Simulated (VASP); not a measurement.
# MgS: on-the-fly training of a machine-learned force field

MgS, Fm-3m (no. 225), 64 atoms in the cell. PBEsol, machine-learned force field (on-the-fly training); PAW potentials S, Mg (PBE set).

Atoms in the training cell: 64; Temperature the field is meant for (K): 780; Ensemble of the training: NpT, Langevin, temperature ramp.

## Input

INCAR:
```
SYSTEM = MgS
PREC = Normal
ENCUT = 340
EDIFF = 1E-6
ISMEAR = 0
SIGMA = 0.05
ALGO = Normal
LREAL = Auto
LASPH = .True.
NELM = 80
NELMIN = 4
LWAVE = .False.
LCHARG = .False.
GGA = PS
KPAR = 4
NCORE = 2
IBRION = 0
NSW = 4500
POTIM = 2
TEBEG = 230
TEEND = 1010
ISYM = 0
MDALGO = 3
LANGEVIN_GAMMA = 10 10
ISIF = 3
RANDOM_SEED = 640157 0 0
LANGEVIN_GAMMA_L = 5
PMASS = 100
ML_LMLFF = .True.
ML_MODE = train
NWRITE = 0
ML_MCONF = 600
ML_MB = 1200
```

KPOINTS:
```
k-points
0
Monkhorst-Pack
  2 2 2
```

POSCAR:
```
MgS
1.0
   10.406600000000      0.000000000000      0.000000000000
    0.000000000000     10.406600000000      0.000000000000
    0.000000000000      0.000000000000     10.406600000000
S Mg
32 32
Direct
    0.745376406750      0.242364313057      0.248568053223
    0.002424107228      0.506549957906      0.250632520128
   -0.003186327834      0.245475292476      0.504316947538
    0.259425459091      0.251572667975      0.242889154975
    0.494475053108      0.509225025017      0.251169733288
    0.740013252114      0.749517443587      0.243293337074
   -0.003628205720     -0.002813632637      0.245887340505
    0.503190543330      0.249636273296      0.496601591732
    0.752361796321      0.504784590397      0.490527030703
   -0.001480195989      0.744345430653      0.499001661110
    0.742565763573      0.250119291953      0.749781567038
   -0.001754681169      0.493958104443      0.747715736184
   -0.006292135193      0.242186446604      0.001296018291
    0.243603963228      0.756747426256      0.254131537616
    0.488481444319      0.001568978549      0.243647973627
    0.250190593778      0.500251563388      0.488535565190
    0.498654185668      0.748525224196      0.505546483185
    0.743188283543      0.004255233589      0.493663793575
    0.248089918555      0.245154191561      0.758352764336
    0.503276073452      0.514020328462      0.753701015004
    0.754871866318      0.754847017525      0.746502537606
   -0.000403754041      0.007785764041      0.747713658072
    0.501088537263      0.249877634614      0.003512481461
    0.747896092430      0.499121546583      0.001397467542
    0.000593987307      0.745012937484      0.005164701496
    0.242513513300     -0.006925117995      0.492605701412
    0.255575148150      0.747920886540      0.744401419992
    0.493450187030      0.002428061831      0.743918240371
    0.242665741683      0.503540021116     -0.006899704383
    0.498140959675      0.749961015853     -0.002567613055
    0.749688117378      0.007718794798     -0.002980190375
    0.242739374096     -0.010589889331     -0.001180593759
    0.497969036897      0.001528400670     -0.002676635548
    0.747240375552      0.245841202230     -0.002996712312
    0.750923798587     -0.002192950977      0.250579104719
    0.010961431399      0.002762390122     -0.009087059244
    0.259994789378      0.252005325678     -0.005427785942
    0.505229655936      0.500101794693     -0.003547086655
    0.746347458774      0.744272297637      0.000277433459
    0.256162339441     -0.001874111230      0.252426291729
    0.510814172086      0.242997190439      0.251484763461
    0.748233215881      0.493892782850      0.244085404266
    0.499911872409      0.002501470670      0.496935080695
    0.750313592591      0.254163945887      0.501709845177
    0.755008380392      0.002660209529      0.752813631786
    0.010531589943      0.503592942212      0.000746475116
    0.254093232007      0.744700726411     -0.001947061206
    0.004573371827      0.253636846041      0.258927190576
    0.250060383001      0.491568844058      0.261226992087
    0.506301152022      0.743895773258      0.257932410220
    0.000186820664     -0.010458336651      0.497576419264
    0.247065878381      0.259172149369      0.495433271028
    0.498537751002      0.498404315683      0.497815005306
    0.744729840326      0.751263161315      0.506208394556
    0.253597587980     -0.005347562793      0.743370654639
    0.500685950571      0.245926161300      0.746366734675
    0.740315600222      0.511245699476      0.755284833582
   -0.005615132696      0.755236351547      0.257740205864
   -0.013777141524      0.496835019398      0.497763112536
    0.253737557725      0.749299682381      0.498671431577
   -0.000336544438      0.260685482527      0.762453522590
    0.246974075469      0.494659673708      0.765524108628
    0.494351211924      0.746694009468      0.750210913320
    0.002786190941      0.755932978395      0.752254207263
```

Commands:
```
cat potpaw_PBE.64/S/POTCAR potpaw_PBE.64/Mg/POTCAR > POTCAR
# POSCAR: the crystal's sites, moved at random by about 0.06 A along each axis
mpirun -np 8 vasp_std > vasp.out
cp ML_ABN ../ML_AB.train
cp ML_FFN ../ML_FF.train
```

## Result

- MD steps with a DFT calculation: 123
- MD steps: 4500
- Force error on the training data while learning (meV/Å): 237.4
- Energy error on the training data while learning (meV/atom): 11.386
- Last threshold of the force error (eV/Å): 0.0122

Errors on the training data as learning went on:

| MD step | Energy (meV/atom) | Forces (meV/Å) | Stress (kbar) |
|---|---|---|---|
| 1 | 0.133 | 6.4 | 127.42 |
| 3 | 0.003 | 25.5 | 0.03 |
| 5 | 0.022 | 74.9 | 0.19 |
| 7 | 0.047 | 74.6 | 0.24 |
| 9 | 0.087 | 72.1 | 0.29 |
| 31 | 0.419 | 79.7 | 0.68 |
| 382 | 1.115 | 106.0 | 2.32 |
| 1035 | 1.499 | 106.1 | 2.63 |
| 1724 | 1.714 | 104.5 | 2.71 |
| 2232 | 2.634 | 134.8 | 3.20 |
| 2558 | 2.874 | 130.3 | 3.28 |
| 2991 | 3.288 | 130.7 | 3.18 |
| 3215 | 3.688 | 128.0 | 3.26 |
| 3520 | 6.773 | 176.5 | 4.68 |
| 3866 | 7.209 | 180.7 | 4.64 |
| 4029 | 8.813 | 202.0 | 5.08 |
| 4279 | 10.059 | 221.1 | 5.25 |

DFT calculations in each fifth of the run: 25, 19, 17, 34, 28.

ML_LOGFILE:
```
ML_LOGFILE 0.2.5

* MEMORY INFORMATION ********************

Estimated memory consumption for ML force field generation (MB):

Persistent allocations for force field  :    402.4
|
|-- CMAT for basis  :     30.6
|-- SINV for basis  :      7.6
|-- FMAT for basis  :    336.3
|-- DESC for basis  :      3.3
|-- DESC product matrix  :      3.9

Persistent allocations for ab initio data     :      3.3
|
|-- Ab initio data  :      3.1
|-- Ab initio data (new)  :      0.1

Temporary allocations for sparsification  :    170.2
|
|-- SVD matrices  :    170.1

Other temporary allocations  :     24.3
|
|-- Descriptors  :      5.0
|-- Regression  :     13.5
|-- Prediction  :      5.8

Total memory consumption  :    607.5

********************

* MACHINE LEARNING SETTINGS ********************

General settings
------------------------------------------------------------
Machine learning operation mode in strings (supertag)  :         train (I) ML_MODE
Machine learning operation mode  :             0     ML_ISTART
Machine learning force field type  :        kernel     ML_TYPE
Controls the verbosity of the output at each MD step when machine learning is used  :             1     ML_OUTPUT_MODE
[... 436 lines left out ...]

Program part                                         system clock (sec)       cpu time (sec)
---------------------------------------------------|--------------------|-------------------
Setup (file I/O, parameters,...)                   |              0.631 |              0.473
Descriptor and design matrix                       |             47.583 |             46.692
Sparsification of configurations                   |              5.561 |              5.452
Regression                                         |              9.753 |              9.486
Prediction                                         |            226.839 |            222.753
---------------------------------------------------|--------------------|-------------------
TOTAL                                              |            290.365 |            284.855

********************
```

Limits: These errors are on the data that the field was fitted to, not on fresh structures; the force error is 38 % of the forces' spread, so the field can't be used as it stands; a refit of the same data may do far better and has to be tested.

VASP 6.6.1 took 6742 s on 8 cores (Intel Xeon Platinum 8488C (Sapphire Rapids)), a shared host.
